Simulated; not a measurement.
Structures of CoP₃: which is lowest?

Plane-wave DFT with scalar-relativistic PAW potentials, cutoff 420 eV, Γ-centred meshes chosen by cell and gap, Gaussian smearing with energies taken to zero width. Every cell was relaxed (cell and atoms) in a run of its own, within the symmetry of its start. Functional: PBE.

Relaxed structures (starts from databases or built by putting these elements on another compound's sites):
A. Pm-3n, 8 atoms in the computed cell, a = 4.728 Å; sites (symmetry × multiplicity) Co m-3. × 2, P -4m.2 × 6; start: built
B. P6/mmm, 4 atoms in the computed cell, a = 4.251 Å, c = 4.278 Å; sites (symmetry × multiplicity) Co 6/mmm × 1, P -6m2 × 2 + 6/mmm × 1; start: built
C. P6_3/mmc, 8 atoms in the computed cell, a = 3.991 Å, c = 10.985 Å; sites (symmetry × multiplicity) Co -6m2 × 2, P -6m2 × 2 + 3m. × 4; start: built
D. Pm-3m, 4 atoms in the computed cell, a = 3.735 Å; sites (symmetry × multiplicity) Co m-3m × 1, P 4/mm.m × 3; start: built
E. I4/mmm, 4 atoms in the computed cell, a = 3.964 Å, c = 6.458 Å; sites (symmetry × multiplicity) Co 4/mmm × 2, P -4m2 × 4 + 4/mmm × 2; start: built

Rank them by energy. Could pressure change the order?

```csv
structure,group,E − E(lowest) (meV/atom),V (Å³/atom),gap on mesh (eV)
C,P6_3/mmc,0.0,18.94,0.00
E,I4/mmm,247,12.69,0.00
A,Pm-3n,308,13.21,0.00
B,P6/mmm,348,16.74,0.00
D,Pm-3m,363,13.03,0.00
```

C is lowest, 247 meV/atom under E. E is denser by 6.26 Å³/atom, so pressure favours it: ΔE/ΔV, with ΔE in eV and 1 eV/Å³ = 160.2 GPa, gives about 6 GPa for equal enthalpy if both cells were rigid, a rough figure since the two compress differently. Without a dispersion term the weakly bound lowest cell is too large, so ΔV and this pressure are artefacts in part: a slight pressure closes the gap between layers first. Other structures may lie lower than all of these, and vibrations aren't counted.

Spin polarisation was left out, and a magnetic state may lie lower.

Time and hardware: 5 timed runs behind this (PBE cell relaxation; inputs of 4 to 8 atoms) took 22 s to 1.7 min of wall time each (median 43 s), on one thread of various AMD EPYC, Arm Neoverse and Intel Xeon processors. Launch command: `dft run input.yaml --threads 1 --pin off --max-ram 2560MiB --backend cpu --events-out ev --progress --plain --runs-dir out`. The hosts were shared, so the times are rough. The program was a development build.
